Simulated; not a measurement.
**Equation of state of ReSe₂**

```yaml
crystal:
  lattice:
    - [0.00000, 3.04288, 3.04288]
    - [3.04288, 0.00000, 3.04288]
    - [3.04288, 3.04288, 0.00000]
  atoms:
    - { symbol: Re, position: [0.00000, 0.00000, 0.00000] }
    - { symbol: Se, position: [0.25000, 0.25000, 0.25000] }
    - { symbol: Se, position: [0.75000, 0.75000, 0.75000] }
```

Conventional cell: a = 6.086 Å, b = 6.086 Å, c = 6.086 Å, α = 90.00°, β = 90.00°, γ = 90.00°. Re (atom 1) has 8 Se at 2.64 Å as nearest neighbours. Se (atom 2) has 4 Re at 2.64 Å as nearest neighbours.

The structure comes from a relaxation in the same program, started in the fluorite type, and has space group Fm-3m. Whether it is a known phase or the ground state wasn't checked.

Spin polarisation is left out, and whether a magnetic state lies lower isn't shown here.

No spin–orbit coupling, which matters for the heavy atoms here.

All numbers are computed: DFT, PBE, all-electron LAPW, scalar-relativistic; DFT, PBE, PAW with the program's default frozen-core files, scalar-relativistic.

For LAPW: a Γ-centred 10×10×10 k mesh, Fermi–Dirac smearing of 0.03 eV, basis error target 0.5 meV/atom, no spin polarisation. PAW takes a cutoff of 420 eV at this cell. The runs share mesh, smearing and spin set-up. Plane-wave (PAW) pressures include the program's estimate of the Pulay term.

The cell above is scaled evenly, with fractional coordinates and shape held.

Q: Estimate the equilibrium volume and bulk modulus that LAPW (all electrons) gives for this fixed shape.

A: V0 = 18.79 Å³/atom, B0 = 143 GPa, B0′ = 4.6, from a third-order Birch–Murnaghan fit to these pressures:
| V/V(cell) | V (Å³/atom) | P, LAPW (GPa) | P, PAW (GPa) | free energy over the lowest listed, PAW (meV/atom) |
| --- | --- | --- | --- | --- |
| 0.9405 | 17.665 | 10.15 | 10.15 | 33.6 |
| 0.9700 | 18.219 | 4.73 | 4.72 | 8.1 |
| 1.0000 | 18.783 | 0.04 | 0.03 | 0.0 |
| 1.0300 | 19.346 | -3.91 | -3.92 | 7.0 |
| 1.0600 | 19.910 | -7.23 | -7.24 | 26.8 |

PAW's V0 lies 0.00 % from the all-electron value and its B0 0.0 %. Symmetry fixes shape and coordinates here, so this is the relaxed modulus.

Time and hardware: 10 timed runs behind this (inputs of 3 atoms) took 13 to 86 s of wall time each (median 30 s), on one thread of Intel Xeon Platinum 8559C (Emerald Rapids) or Intel Xeon at 2.5 GHz (Skylake/Cascade Lake). Launch command of the longest: `dft run input.yaml --threads 1 --pin off --max-ram 4096MiB --backend cpu --events-out ev --progress --plain --runs-dir out`. The hosts were shared with other jobs. The program was a development build.
